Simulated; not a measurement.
The calculation used DFT PBE, scalar-relativistic, plane waves, PAW. All cells share a 420 eV cutoff and Γ-centred k meshes spaced at most about 0.3 Å⁻¹ (about 0.25 or finer for metals, 2π included). No spin polarisation.

Temperature and zero-point effects are left out.

Two relaxed structures of HfTe₃W₃:

A. Space group P3m1 (No. 156), trigonal, a = 5.505 Å, c = 8.994 Å. Hf is surrounded by 6 W at 3.01 Å and 3 Te at 3.36 Å; around Te on its first site lie 3 W at 2.82 Å and 3 Hf at 3.36 Å; Te on its second site is surrounded by 3 W at 2.75 Å and 3 Te at 3.18 Å; Te on its third site has 3 W at 2.75 Å and 3 Te at 3.18 Å; around W lie 2 W at 2.66 Å, 3 Te at 2.75–2.82 Å, 2 W at 2.85 Å and 2 Hf at 3.01 Å.

B. Space group P4mm (No. 99), tetragonal, a = 4.789 Å, c = 7.981 Å. Hf has 4 W at 2.81 Å, 4 Te at 2.86 Å, 1 Te at 3.06 Å and 4 W at 3.39 Å; Te on a site of symmetry 4mm is surrounded by 4 W at 2.88 Å and 1 Hf at 3.06 Å; around Te on a site of symmetry 2mm lie 2 Hf at 2.86 Å, 3 W at 2.98–3.02 Å and 4 Te at 3.39 Å; around W on a site of symmetry 4mm lie 4 W at 2.70 Å, 4 Te at 2.98 Å and 4 Hf at 3.39 Å; around W on a site of symmetry 2mm lie 2 W at 2.70 Å, 2 Hf at 2.81 Å, 3 Te at 2.88–3.02 Å and 4 W at 3.39 Å.

Question: Which would you expect to be lower, and how large is the difference?

Answer: B is lower, by 67 meV/atom. A has space group P3m1 (No. 156), 33.7 Å³/atom and no gap on its mesh; B has space group P4mm (No. 99), 26.1 Å³/atom and no gap. Counting Te atoms around Hf and W (those within 1.25 times the shortest such distance or 1.15 times the sum of covalent radii; a slash parts the counts of unlike sites), A has Hf 3, W 3 and B has Hf 5, W 3/4. Even the lower one lies +0.33 eV/atom against the reference forms of the elements (uncorrected), so neither is stable at this level. Both come from invented guesses. The lowest form computed isn't among them: it has space group P6_3/m (No. 176), 21.3 Å³/atom and lies 121 meV/atom below the best shown.

No dispersion correction is applied, so the spacing and binding between layers, chains or molecules are poorly described (P3m1, P4mm), and this can change margins and order among such cells. Spin–orbit coupling, which can matter for Hf, Te and W, is left out. Cells relaxed within their symmetry can be saddle points. Some candidate types were left out of the draw beforehand, so a known form may be missing.
